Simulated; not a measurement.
Computed with an electronic-structure code, DFT PBE, scalar-relativistic, plane waves, PAW. Settings: cutoff 420 eV, Γ-centred meshes spaced at most about 0.3 Å⁻¹, and about 0.25 Å⁻¹ or finer for metals (2π included), Gaussian smearing. No spin polarisation.

Each guess is relaxed in cell and atoms at zero pressure, on a coarse mesh first where it starts far from rest and then on a converged one. The steps can't lower the symmetry of the start, but it can rise. Energies are static (0 K, no zero-point motion).

Two unrelaxed guesses for ZnCd2TeO2:

A.

```
CELL_PARAMETERS angstrom
4.48571 0.00000 0.00000
0.00000 4.48571 0.00000
0.00000 0.00000 6.02421
ATOMIC_POSITIONS crystal
Zn 0.00000 0.00000 0.00000
Cd 0.50000 0.00000 0.00000
Cd 0.00000 0.50000 0.00000
Te 0.00000 0.00000 0.50000
O 0.50000 0.50000 0.74577
O 0.50000 0.50000 0.25423
```

B.

```
CELL_PARAMETERS angstrom
4.17282 0.00000 0.00000
-2.08641 3.61377 0.00000
0.00000 0.00000 6.92330
ATOMIC_POSITIONS crystal
Zn 0.00000 0.00000 0.00000
Cd 0.66667 0.33333 0.27237
Cd 0.33333 0.66667 0.72764
Te 0.00000 0.00000 0.50000
O 0.66667 0.33333 0.66421
O 0.33333 0.66667 0.33579
```

Question: Where do they end, and which end is lower?

Answer: B ends lower, by 0.44 eV/atom. A: P4/mmm at 20.2 Å³/atom → P4/mmm at 23.7 Å³/atom; B: P-3m1 at 17.4 Å³/atom → P-3m1 at 18.0 Å³/atom. The shortest distance is 1.44 Å (O–O) in the end of A and 2.35 Å (Te–O) in the end of B. The end of A holds O–O pairs (shortest 1.44 Å, as in peroxide); in the end of B the shortest O–O distance is 3.01 Å. End of A. Conventional cell: a = 5.209 Å, c = 5.232 Å. Around Zn lie 4 Cd at 2.60 Å and 2 Te at 2.62 Å; Cd has 2 Zn at 2.60 Å and 4 O at 2.70 Å; around Te lie 2 Zn at 2.62 Å; O is surrounded by 1 O at 1.44 Å and 4 Cd at 2.70 Å. End of B. Conventional cell: a = 3.604 Å, c = 9.607 Å. Zn is surrounded by 6 Cd at 2.82 Å; around Cd lie 3 O at 2.76 Å and 3 Zn at 2.82 Å; Te is surrounded by 6 O at 2.35 Å; O is surrounded by 3 Te at 2.35 Å, 3 Cd at 2.76 Å and 3 O at 3.01 Å.

Ends held by symmetry can be saddle points. Neither end is the lowest form computed: that has space group P4/mmm (No. 123) and lies 0.39 eV/atom below the better end. These runs have no spin–orbit coupling, which can matter for Te. Some types were kept out of the candidates beforehand, so the set may lack a known form.
